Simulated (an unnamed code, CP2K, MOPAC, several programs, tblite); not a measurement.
Energy against volume for rocksalt CsBr, at fixed shape and fractional coordinates, computed by several methods (PBE and r2SCAN, where shown, with plane waves in the unnamed code); the cell shown is that of r2SCAN. Space group Fm-3m (No. 225), cubic; conventional cell a = 7.314 Å, 48.91 Å³ an atom. Cs is surrounded by 6 Br at 3.66 Å; Br is surrounded by 6 Cs at 3.66 Å. All values are calculated for a non-magnetic cell, which may be hypothetical. Energies count from each curve's lowest point; fits are third-order Birch-Murnaghan.

```yaml
crystal:
  lattice:
    - [0.00000, 3.65696, 3.65696]
    - [3.65696, 0.00000, 3.65696]
    - [3.65696, 3.65696, 0.00000]
  atoms:
    - { symbol: Cs, position: [0.00000, 0.00000, 0.00000] }
    - { symbol: Br, position: [0.50000, 0.50000, 0.50000] }
```

PBE/SZV (CP2K), on the shape of the cell shown:
```
V (Å³/atom)  E (meV/atom)
     43.037        117.79
     45.972         53.62
     48.906         17.64
     51.840          1.67
     54.775          0.00
```
The lowest point is an end point, so the minimum isn't bracketed.

Task: GFN2-xTB (tblite), on the shape of the cell shown, as a cluster of 64 atoms at the zone centre, gives
```csv
V (Å³/atom),E (meV/atom)
43.037,6.36
45.972,0.00
48.906,3.37
51.840,11.97
54.775,23.62
```
What equilibrium volume and bulk modulus follow?

Result: V₀ = 46.19 Å³ an atom and B₀ = 8 GPa.

PM7 (MOPAC), on the shape of the cell shown, as a cluster of 64 atoms at the zone centre:
```csv
V (Å³/atom),E (meV/atom)
43.037,0.00
45.972,14.07
48.906,59.99
51.840,129.09
54.775,205.39
```
The lowest point is an end point, so the minimum isn't bracketed.

r2SCAN, on the shape of its own relaxed cell:

| V (Å³/atom) | E (meV/atom) |
| --- | --- |
| 45.972 | 7.86 |
| 47.439 | 1.91 |
| 48.906 | 0.00 |
| 50.373 | 1.44 |
| 51.840 | 5.65 |

V₀ = 48.97 Å³ an atom and B₀ = 12 GPa.

light PBE (260 eV, its own mesh), on the shape of the cell shown:
```
V (Å³/atom)  E (meV/atom)
     44.993         33.64
     46.950         19.55
     48.906         11.19
     50.862          0.00
     52.818          8.90
     54.775         10.35
```
The points scatter about a smooth fit, as a low cutoff and a light mesh can make them, so no fit is quoted.

Wall time of the runs, where recorded: PBE single point in the unnamed code (6 runs, 2 atoms), 0.36 to 0.46 s each on 2 threads; r2SCAN single point in the unnamed code (5 runs, 2 atoms), 2.5 to 2.6 s each on 2 threads. They ran on Arm Neoverse V1. Each time covers all that its run computed. The hosts were shared, so the times are rough. The unnamed code was a development build.
